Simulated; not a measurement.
# Si on Ag(111): change of the work function, part 3 of 5

Aim: the work function of Ag(111) at several coverages of Si (hcp site), and the dipole that each adsorbate carries.

Plane-wave DFT, PBE, built-in PAW.

So far, work function, upper face (eV): step 2 (the clean slab) 4.47; step 3 (37 atoms, coverage 0.111 ML, cell 3x3) 4.64.

### Step 4. Adsorbate added, k-mesh 6×6×1, coverage 0.25 ML

System of this step: Si/Ag(111). The cell holds 17 atoms: 16 Ag and 1 Si. Its edges and angles: a = 5.784 Å, b = 5.784 Å, c = 27.268 Å, α = 90.0°, β = 90.0°, γ = 60.0°. Vacuum lies along c.

Another coverage, to see how the dipoles act on each other as their distance changes.

The input, input.yaml:

```yaml
crystal:
  lattice:
    - [5.7841334702, 1.0e-10, 0.0]
    - [2.892066735, 5.0092065241, 0.0]
    - [0.0, 0.0, 27.2677377182]
  atoms:
    - { symbol: Ag, position: [0.0, 0.0, 0.3300603847] }
    - { symbol: Ag, position: [0.1666666667, 0.1666666667, 0.4166595234] }
    - { symbol: Ag, position: [0.3333333333, 0.3333333333, 0.5042604991] }
    - { symbol: Ag, position: [0.0, 0.0, 0.5926872785] }
    - { symbol: Ag, position: [0.0, 0.5, 0.3300603847] }
    - { symbol: Ag, position: [0.1666666667, 0.6666666667, 0.4166595234] }
    - { symbol: Ag, position: [0.3333333333, 0.8333333333, 0.5042604991] }
    - { symbol: Ag, position: [0.0, 0.5, 0.5926872785] }
    - { symbol: Ag, position: [0.5, 0.0, 0.3300603847] }
    - { symbol: Ag, position: [0.6666666667, 0.1666666667, 0.4166595234] }
    - { symbol: Ag, position: [0.8333333333, 0.3333333333, 0.5042604991] }
    - { symbol: Ag, position: [0.5, 0.0, 0.5926872785] }
    - { symbol: Ag, position: [0.5, 0.5, 0.3300603847] }
    - { symbol: Ag, position: [0.6666666667, 0.6666666667, 0.4166595234] }
    - { symbol: Ag, position: [0.8333333333, 0.8333333333, 0.5042604991] }
    - { symbol: Ag, position: [0.5, 0.5, 0.5926872785] }
    - { symbol: Si, position: [0.3333333333, 0.3333333333, 0.6699396153] }
kpoints:
  mp_grid: { grid: [6, 6, 1] }
hamiltonian:
  xc: pbe
scf:
  occupations: { method: fermi_dirac, width: 0.1 }
  convergence: { dr2_threshold: 1.0e-08 }
efield:
  axis: 3
  dipole_correction: true
  ramp_position: 0.97
  ramp_width: 0.06
relax:
  f_tol: 0.02
  max_steps: 60
  constraints: [{ sites: [0, 1, 4, 5, 8, 9, 12, 13] }]
output:
  bader: true
  dos: { projected: true, e_range: [-8, 4] }
  write_potential: true
  write_density: true
  volumetric_format: npy
  elf: true
```

On the command line:

```console
$ dft run input.yaml --threads 4 --pin off --max-ram 12288MiB --backend cpu --events-out ev --progress --plain --runs-dir out
```

Numbers of over 12 decimals in the logs are rounded to 6 here.

The log of the run:

```text
[...]
Crystal: 17 atoms, lattice volume = 790.053 Å³
Basis set: ecut = 420 eV, 15535 PW (Γ), exchange–correlation on 80×80×384 points (8 copies of the dense FFT grid, shifted against one another)
Bands: 185, of which v1, the nominal top of the filled ones, is band 154 counted from 1 (153 counted from 0)
Symmetry: 6 space group operations
[...]
k-points: 7 of 36 (time reversal used)
[...]
SCF iter   1: F=—  HF=-122080.282969 eV  |F-HF|=—  |Δ(HF+E_count)|=         —  Δρ=1.38e-3  dr2=3.23e-1  ethr=1.77e-3  p=-0.003 e·Å  D=-6.95e-4 V/Å  ΔV_dip=0.02 eV  dr2_dipole=1.75e-1  V_vac-E_F(+/−)=4.46/4.45 eV  ⟨swp⟩=6.6  Hψ=5100  notcnv=0  defer=96
[...]
SCF iter   9: F=-122080.296938 eV  HF=-122080.296938 eV  |F-HF|=1.68e-8  |Δ(HF+E_count)|=   6.39e-8  Δρ=8.30e-7  dr2=7.79e-9  ethr=3.25e-12  p=-0.033 e·Å  D=-7.48e-3 V/Å  ΔV_dip=0.20 eV  dr2_dipole=2.45e-10  V_vac-E_F(+/−)=4.71/4.51 eV  ⟨swp⟩=16.6  Hψ=9787  notcnv=0
SCF 1 converged in 9 iterations: F = -122080.296938 eV  dr2 = 7.79e-9
[...]
relax step   1: F+E_penalty+E_count = -122080.29693844 eV  Δ(F+E_penalty+E_count) = +0.000e0 eV  max|allowed force component| = 1.399e0 eV/Å  Δτ_max = 0.0000 Å  (9 SCF iters, accepted)
[...]
SCF iter  10: F=-122080.539127 eV  HF=-122080.539127 eV  |F-HF|=1.10e-8  |Δ(HF+E_count)|=   3.43e-9  Δρ=4.09e-7  dr2=3.14e-9  ethr=3.25e-12  p=-0.044 e·Å  D=-1.01e-2 V/Å  ΔV_dip=0.28 eV  dr2_dipole=4.09e-12  V_vac-E_F(+/−)=4.80/4.53 eV  ⟨swp⟩=13.4  Hψ=8664  notcnv=0
SCF 2 converged in 10 iterations: F = -122080.539127 eV  dr2 = 3.14e-9
relax step   2: F+E_penalty+E_count = -122080.53912725 eV  Δ(F+E_penalty+E_count) = -2.422e-1 eV  max|allowed force component| = 5.049e-1 eV/Å  Δτ_max = 0.1949 Å  (10 SCF iters, accepted)
SCF iter   1: F=—  HF=-122080.582390 eV  |F-HF|=—  |Δ(HF+E_count)|=         —  Δρ=2.01e-3  dr2=5.01e-2  ethr=8.98e-4  p=-0.044 e·Å  D=-1.01e-2 V/Å  ΔV_dip=0.28 eV  dr2_dipole=2.84e-3  V_vac-E_F(+/−)=4.80/4.53 eV  ⟨swp⟩=4.1  Hψ=2679  notcnv=0  defer=119
[...]
SCF iter   9: F=-122080.572309 eV  HF=-122080.572309 eV  |F-HF|=1.69e-8  |Δ(HF+E_count)|=   2.22e-8  Δρ=9.24e-7  dr2=9.51e-9  ethr=3.25e-12  p=-0.044 e·Å  D=-1.00e-2 V/Å  ΔV_dip=0.27 eV  dr2_dipole=1.01e-10  V_vac-E_F(+/−)=4.80/4.53 eV  ⟨swp⟩=14.0  Hψ=8833  notcnv=0
SCF 3 converged in 9 iterations: F = -122080.572309 eV  dr2 = 9.51e-9
[...]
relax step   3: F+E_penalty+E_count = -122080.57230876 eV  Δ(F+E_penalty+E_count) = -3.318e-2 eV  max|allowed force component| = 8.638e-2 eV/Å  Δτ_max = 0.1593 Å  (9 SCF iters, accepted)
[...]
relax step   4: F+E_penalty+E_count = -122080.57623766 eV  Δ(F+E_penalty+E_count) = -3.929e-3 eV  max|allowed force component| = 2.734e-2 eV/Å  Δτ_max = 0.0404 Å  (8 SCF iters, accepted)
SCF iter   1: F=—  HF=-122080.576294 eV  |F-HF|=—  |Δ(HF+E_count)|=         —  Δρ=2.72e-4  dr2=5.78e-4  ethr=1.70e-6  p=-0.044 e·Å  D=-1.01e-2 V/Å  ΔV_dip=0.28 eV  dr2_dipole=5.99e-6  V_vac-E_F(+/−)=4.81/4.53 eV  ⟨swp⟩=3.0  Hψ=2658  notcnv=0  defer=118
[...]
SCF iter   7: F=-122080.576745 eV  HF=-122080.576745 eV  |F-HF|=5.54e-9  |Δ(HF+E_count)|=   1.48e-8  Δρ=5.32e-7  dr2=3.28e-9  ethr=3.25e-12  p=-0.044 e·Å  D=-1.01e-2 V/Å  ΔV_dip=0.27 eV  dr2_dipole=3.28e-10  V_vac-E_F(+/−)=4.80/4.53 eV  ⟨swp⟩=12.7  Hψ=8733  notcnv=0
SCF 5 converged in 7 iterations: F = -122080.576745 eV  dr2 = 3.28e-9
relax step   5: F+E_penalty+E_count = -122080.57674501 eV  Δ(F+E_penalty+E_count) = -5.073e-4 eV  max|allowed force component| = 9.150e-3 eV/Å  Δτ_max = 0.0254 Å  (7 SCF iters, accepted)
[...]
SCF converged after 7 iterations
Free energy (F): -122080.576745 eV
[...]
Internal energy: -122080.318246 eV  (E = F + TS)
E sigma→0 (E₀):  -122080.447496 eV
Entropy (-TS):   -0.258499 eV (-15.206 meV/atom)
Fermi energy:    3.231871 eV
Dipole field:    D = -0.010053 V/Å  (p = -0.043893 e·Å, saw-weighted, corrected)
Work function:   Φ+ = 4.8048 eV   Φ− = 4.5306 eV
[...]
--- Forces (eV/Å), atoms counted from 1 ---
  atom   1  Ag    -0.00000000    -0.00000000    -0.17797000
  atom   2  Ag    -0.00431667    -0.00249223     0.16612049
  atom   3  Ag     0.00000000     0.00000000    -0.00051252
  atom   4  Ag     0.00000000    -0.00000000    -0.00188707
  atom   5  Ag    -0.00093729     0.00054115    -0.15556133
  atom   6  Ag    -0.00000000     0.00498446     0.16612049
  atom   7  Ag     0.00044707    -0.00025811    -0.00018892
  atom   8  Ag    -0.00792439     0.00457515    -0.00177496
  atom   9  Ag     0.00000000    -0.00108229    -0.15556133
  atom  10  Ag     0.00431667    -0.00249223     0.16612049
  atom  11  Ag    -0.00000000     0.00051623    -0.00018892
  atom  12  Ag     0.00000000    -0.00915030    -0.00177496
  atom  13  Ag     0.00093729     0.00054115    -0.15556133
  atom  14  Ag     0.00000000     0.00000000     0.14861146
  atom  15  Ag    -0.00044707    -0.00025811    -0.00018892
  atom  16  Ag     0.00792439     0.00457515    -0.00177496
  atom  17  Si     0.00000000    -0.00000000     0.00596488
  max |Σ_I F_I| component: 7.40e-6 eV/Å
--- Band table (eV; the first three rows and the last of 7) ---
  k-point 0: bands = [... 150 lower, 3.1810, 3.1810, 3.5896, 3.5896, 3.6516, 3.8761, 4.2777, 4.2777, ... 27 higher]
  k-point 1: bands = [... 150 lower, 2.7114, 2.9770, 2.9943, 3.3577, 3.3632, 3.6180, 4.0241, 4.1880, ... 27 higher]
  k-point 2: bands = [... 150 lower, 2.3198, 2.7658, 2.8793, 3.1377, 3.1903, 3.4901, 4.1475, 4.2048, ... 27 higher]
  k-point 6: bands = [... 150 lower, 1.0281, 1.8640, 2.0352, 2.4437, 3.5293, 3.7866, 4.2830, 5.4353, ... 27 higher]
--- Relaxed structure (5 steps of the walk, 5 accepted, 0 SCFs on fresh bases) ---
  F+E_penalty+E_count = -122080.57674501 eV   max|allowed force component| = 9.150e-3 eV/Å
  atoms:
[...]
- { symbol: Ag, position: [0.166667, 0.166667, 0.4166595234] }
    - { symbol: Ag, position: [0.333333, 0.333333, 0.504097] }
    - { symbol: Ag, position: [1.3061447348317424e-17, 1.5705461583899717e-17, 0.600265] }
    - { symbol: Ag, position: [0.0, 0.500000, 0.3300603847] }
    - { symbol: Ag, position: [0.166667, 0.666667, 0.4166595234] }
    - { symbol: Ag, position: [0.332126, 0.833937, 0.504928] }
    - { symbol: Ag, position: [-0.00814533, 0.504073, 0.592839] }
    - { symbol: Ag, position: [0.5, 1.3061447348721322e-17, 0.3300603847] }
    - { symbol: Ag, position: [0.666667, 0.166667, 0.4166595234] }
    - { symbol: Ag, position: [0.833937, 0.332126, 0.504928] }
    - { symbol: Ag, position: [0.504073, -0.00814533, 0.592839] }
    - { symbol: Ag, position: [0.5, 0.5, 0.3300603847] }
    - { symbol: Ag, position: [0.666667, 0.666667, 0.4166595234] }
    - { symbol: Ag, position: [0.833937, 0.833937, 0.504928] }
    - { symbol: Ag, position: [0.504073, 0.504073, 0.592839] }
    - { symbol: Si, position: [0.333333, 0.333333, 0.657929] }
--- Bader charges: 17 sites ---
  site symbol  charge [e]  shift [e]
     0     Ag     -0.0195     0.0000
     1     Ag      0.0242     0.0000
     2     Ag      0.0176     0.0000
     3     Ag      0.0657     0.0000
     4     Ag     -0.0190     0.0000
     5     Ag      0.0243     0.0000
     6     Ag     -0.0089     0.0000
     7     Ag     -0.1405     0.0003
     8     Ag     -0.0190     0.0000
     9     Ag      0.0243     0.0000
    10     Ag     -0.0089     0.0000
    11     Ag     -0.1405     0.0003
    12     Ag     -0.0190     0.0000
    13     Ag      0.0260     0.0000
    14     Ag     -0.0089     0.0000
    15     Ag     -0.1405     0.0003
    16     Si      0.3427     0.0008
  estimated error of the sums over rays = 4.0e-4 e
```

Run time: 2.4 min. Hardware: 4 threads of Intel Xeon Platinum 8259CL at 2.50GHz (Skylake/Cascade Lake), shared host; peak memory 3.6 GiB; 9.5 min of CPU time.

Step by step:

```
step  energy less that of the first step (eV)  largest force component (eV/Å)
   1                                   0.0000                          1.3985
   2                                  -0.2422                          0.5049
   3                                  -0.2754                          0.0864
   4                                  -0.2793                          0.0273
   5                                  -0.2798                          0.0092
```

The run keeps the 6 symmetry operations that it works with, so distortions that break them were not tested.

The atoms that moved most (Å):

```
atom      dx      dy      dz  length
Si17   0.000   0.000  -0.327   0.327
 Ag4   0.000   0.000   0.207   0.207
 Ag8  -0.035   0.020   0.004   0.041
Ag12   0.000  -0.041   0.004   0.041
Ag16   0.035   0.020   0.004   0.041
Ag15   0.005   0.003   0.018   0.019
 Ag7  -0.005   0.003   0.018   0.019
Ag11   0.000  -0.006   0.018   0.019
```

Final coordinates:

```xyz
17
Lattice="5.7841 0.0000 0.0000 2.8921 5.0092 0.0000 0.0000 0.0000 27.2677" Properties=species:S:1:pos:R:3
Ag    0.0000    0.0000    9.0000
Ag    1.4460    0.8349   11.3614
Ag    2.8921    1.6697   13.7456
Ag    0.0000    0.0000   16.3679
Ag    1.4460    2.5046    9.0000
Ag    2.8921    3.3395   11.3614
Ag    4.3329    4.1774   13.7682
Ag    1.4107    2.5250   16.1654
Ag    2.8921    0.0000    9.0000
Ag    4.3381    0.8349   11.3614
Ag    5.7841    1.6637   13.7682
Ag    2.8921   -0.0408   16.1654
Ag    4.3381    2.5046    9.0000
Ag    5.7841    3.3395   11.3614
Ag    7.2354    4.1774   13.7682
Ag    4.3734    2.5250   16.1654
Si    2.8921    1.6697   17.9402
```

Numbers from this step:

| Property | Result |
| --- | --- |
| energy at zero smearing | -122080.4475 eV |
| work function, upper face | 4.805 eV |
| work function, lower face | 4.531 eV |
| dipole along the normal | -0.04389 e·Å |
| step between the vacuum levels | 0.2741 eV |

The density of states has structure finer than the step of the table below, so its rows give means over 0.25 eV, whole bins alone (the curve runs from -8 to 1.98 eV). Peaks (eV: height): -5.020: 77.5, -4.840: 88.4, -4.690: 76.0, -4.570: 83.6, -4.420: 78.5, -3.100: 81.0, -3.040: 81.5.

The density of states by energy, zero at the Fermi level; means over each step:

```
energy (eV)  density of states (states/eV a cell)
      -7.50                                     0
      -7.25                                 0.176
      -7.00                                  1.23
      -6.75                                  1.35
      -6.50                                  1.56
      -6.25                                  4.83
      -6.00                                  28.5
      -5.75                                  53.4
      -5.50                                  48.7
      -5.25                                  45.2
      -5.00                                  36.7
      -4.75                                  55.3
      -4.50                                  61.3
      -4.25                                  49.5
      -4.00                                  41.2
      -3.75                                  50.5
      -3.50                                  57.9
      -3.25                                  49.8
      -3.00                                  65.5
      -2.75                                  10.8
      -2.50                                  5.68
      -2.25                                  2.43
      -2.00                                  2.98
      -1.75                                  5.77
      -1.50                                  2.94
      -1.25                                  5.31
      -1.00                                  5.03
      -0.75                                  4.54
      -0.50                                  4.94
      -0.25                                  6.19
       0.00                                  10.1
       0.25                                  3.45
       0.50                                  4.16
       0.75                                  4.10
       1.00                                  7.11
       1.25                                  5.20
       1.50                                  5.14
       1.75                                  7.44
```

Projected DOS per atom over height of the atomic layer and energy from the Fermi level. Layers: Ag4 Ag4 Ag4 Ag4 Si from below.

Ten even steps from '0' (0.00 states/eV) to '9' (4.09 states/eV), each cell a mean:
```
00002
00001
00002
00001
00004
00002
00002
00001
00001
00000
33310
98870
96881
85670
89890
55660
68670
27530
00000
00000
00000
00000
```
Columns: height of the atomic layer (Å) from 9 to 17.9 (not evenly spaced); rows upwards: energy from the Fermi level (eV) from -7.96 to 1.95.

Electrostatic potential energy in the ca plane at fractional y = 0.332, with atoms of Ag and Si within 0.2 Å of it. With pseudopotentials it is smooth inside the atoms' cores, unlike the true potential.

Ten even steps from '0' (-33 eV) to '9' (8 eV), each cell a mean:
```
78999888898632368988889999999999999999999999
99999999997300048999999999999999999999999999
99999999997200037999999999999999999999999999
88999888998410158998899999999999999999999999
67898766888754689886789999999999999999999999
46888645789988899875578999999999999999999999
46888645789988899875578888999999999999999999
67898767898754589987787645789999999999999999
88999988997410158998886100479999999999999999
99999999997200038999984000179999999999999999
99999999997300048999885000279999999999999999
88999877898632368988887422689999999999999999
56888755789877789876678877899999999999999999
45888644789988899864578999999999999999999999
56888755789877789875578999999999999999999999
```
Columns run along c (16.0 Å, from fractional 0.34 to 0.92 of the cell; values clipped at the 3rd and 97th percentile), rows up along a (5.8 Å). Atoms in or near the plane, at fractional coordinates: Ag at (0.50, 0.33), Ag at (0.50, 0.83), Si at (0.66, 0.33).

Valence density in the ca plane at fractional y = 0.332, with atoms of Ag and Si within 0.2 Å of it. It is the smooth field of the valence electrons, not physical close to the nuclei.

Ten steps, logarithmic in the rise over the least value, from '0' (0 e/Å³) to '9' (18 e/Å³), each cell a mean:
```
22111122111366531112211000000000000000000000
11101111112689852111110000000000000000000000
11100111113699852111110000000000000000000000
11111111112578742111110000000000000000000000
32111233211245421123321000000000000000000000
43212344311112111134431100000000000000000000
43212344211112111134432111100000000000000000
32111233211245421122222222110000000000000000
11111111112578741111222212210000000000000000
11100111113699852111122101221000000000000000
11101111112689852111122211211000000000000000
22111222112366531112222222210000000000000000
43211344211123211123322211100000000000000000
43212354311111111134431110000000000000000000
43211343211123211123321000000000000000000000
```
Columns run along c (16.0 Å, from fractional 0.34 to 0.92 of the cell), rows up along a (5.8 Å). Atoms in or near the plane, at fractional coordinates: Ag at (0.50, 0.33), Ag at (0.50, 0.83), Si at (0.66, 0.33).

ELF in the ca plane at fractional y = 0.332, with atoms of Ag and Si within 0.2 Å of it. It is the smooth field of the valence electrons, not physical close to the nuclei.

Ten even steps from '0' (0.00) to '9' (0.96), each cell a mean:
```
21111121111245421112211111000000000000000000
11111111112467642122211110000000000000000000
11111111112478642122211100000000000000000000
11111111112356531111111110000000000000000000
22111222211233321122221221110000000000000000
32211233211111111123322234443210000000000000
32211233211111111123323467776531000000000000
22111222111233321122224678998753100000000000
11111111112356531111235557999874200000000000
11111111212478641112245357999974200000000000
11111111112467631111245447999974200000000000
21111122111345421111235668999863100000000000
32111233211122211122223678888642100000000000
33211233211111111123322355665321000000000000
32111233211122211123322222221100000000000000
```
Columns run along c (16.0 Å, from fractional 0.34 to 0.92 of the cell), rows up along a (5.8 Å). Atoms in or near the plane, at fractional coordinates: Ag at (0.50, 0.33), Ag at (0.50, 0.83), Si at (0.66, 0.33).

The relaxation took 5 steps and lowered the energy by 0.28 eV; the largest force on the free atoms ends at 0.0092 eV/Å.

By hand: a sheet of dipoles makes a step −p/(ε₀A) in the electron's potential. With e/ε₀ = 180.95 V·Å, p = -0.04389 e·Å and A = 28.97 Å², that is −180.95 × (-0.04389) / 28.97 = +0.274 eV, and the two vacuum levels of the run differ by +0.274 eV.

The covered face has 4.80 eV, +0.34 eV against the clean one; the bare back face has moved by +0.08 eV, a measure of how thin the slab is.

[end of part 3 of 5]

[Logs are printed without paths, hosts, clocks, repeated set-up lines and the standing remarks that a program may print on its own settings, such as how far it seeks lower states.]

[Hosts, paths, dates, database ids (printed as entryN), source tags and the programs' standing remarks are cut or masked in the printed files.]

[Maps of the electrostatic potential energy from the program leave out the sawtooth potential of an applied field or a dipole correction, so their vacuum need not be flat; planar profiles and work functions include it.]

[The density of states shown here was stored with 400 of the rows of the run's finer table, so its peaks can read low, often by over a quarter, or be missed, and its means over a window can be off by a tenth or more.]
